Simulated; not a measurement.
## Computed properties of Cu₂Te

```
Te Cu
1.0
     0.00000    3.08742    3.08742
     3.08742    0.00000    3.08742
     3.08742    3.08742    0.00000
Te Cu
1 2
Direct
  0.00000 0.00000 0.00000
  0.25000 0.25000 0.25000
  0.75000 0.75000 0.75000
```

Atom numbers follow the list: Te1, Cu2, Cu3.

The cell was built from the fluorite type and relaxed in the same program, and has space group Fm-3m; it needn't be a known or the stable phase.

No spin–orbit coupling, which matters for the heavy atoms here.

Methods: DFT, PBE, all-electron LAPW, scalar-relativistic; DFT, PBE, PAW with the program's default frozen-core files, scalar-relativistic.

For LAPW: a Γ-centred 9×9×9 k mesh, Fermi–Dirac smearing of 0.08 eV, basis error target 1 meV/atom, no spin polarisation. PAW takes a cutoff of 420 eV at this cell. The runs share mesh, smearing and spin set-up. Values come from LAPW unless marked.

```
Density of states at the Fermi level (0.2 eV bin) : 0.03 states/eV per cell
Volume per atom                                   : 19.62 Å³
Pressure at this cell                             : -0.2 kbar
```

Question: Give the computed value. Löwdin charges (with 0.32 e of the cell spilling out of the atomic basis, so their sizes and signs hang on that basis).

Answer: Te1 -0.60, Cu2 0.46 e.

Question: Band gap: what does the calculation give?

Answer: None at this level of theory (metallic, semimetallic, or a small gap that the functional closes).

Question: Bader charges (from the PAW run): what does the calculation give?

Answer: Te1 -0.42, Cu2 +0.21 e.

Of two timed runs behind this (inputs of 3 atoms), the shorter took 30 s of wall time and the longer 43 s, on one thread (processor not recorded). The program was a development build.
